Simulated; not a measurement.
**Forms of NaHF₂: one energy to predict**

Computed with DFT PBE, scalar-relativistic, plane waves, PAW. Settings: cutoff 420 eV, Γ-centred meshes spaced at most about 0.3 Å⁻¹ (2π included), Gaussian smearing. No spin polarisation.

These are static total energies at zero pressure. Rows are sorted by volume; energies count from the lowest form computed. Coordination counts F or H atoms around Na (for each partner element, those within 1.25 times its shortest distance or 1.15 times the sum of covalent radii, where it is the nearest in units of that sum or under 1.3). The table shows 5 of 6 forms computed.

| row | form | source | atoms | coordination | V (Å³/atom) | gap on mesh (eV) | ΔE (meV/atom) |
| --- | --- | --- | --- | --- | --- | --- | --- |
| 1 | C2/m | invented | 8 | Na 5 | 12.0 | 6.01 | ? |
| 2 | C2/c | invented | 8 | Na 6 | 12.2 | 6.56 | 43 |
| 3 | Immm | invented | 4 | Na 4 | 12.3 | 6.42 | 47 |
| 4 | Cmcm | invented | 8 | Na 4 | 12.5 | 6.26 | 72 |
| 5 | R-3m | COD | 4 | Na 6 | 12.5 | 6.81 | 0 |

The cell of row 1:

Space group C2/m (No. 12). a = 6.713 Å, b = 4.753 Å, c = 6.279 Å, α = 90.00°, β = 106.41°, γ = 90.00°
| atom | site | symmetry | x | y | z |
| --- | --- | --- | --- | --- | --- |
| Na | 4i | m | 0.8749 | 0.5000 | 0.6962 |
| H | 4i | m | 0.7123 | 0.5000 | 0.0991 |
| F | 4i | m | 0.6715 | 0.5000 | 0.9280 |
| F | 4i | m | 0.2228 | 0.5000 | 0.6787 |

**Question.** Estimate the missing energy, and say where the row ranks.

**Answer.** 118 meV/atom, which puts it above row 4, the highest in the table. Counting F or H atoms around Na, row 1 has Na 5 and the lowest form (row 5) has Na 6.

The lowest form is a structure that the Crystallography Open Database (COD) lists.

Kohn–Sham gaps at this level usually fall short of measured ones. With hydrogen, zero-point motion can shift such differences by 10 meV/atom or more. Cells relaxed within their symmetry can be saddle points. Some candidate types were left out of the draw beforehand, so a known form may be missing.
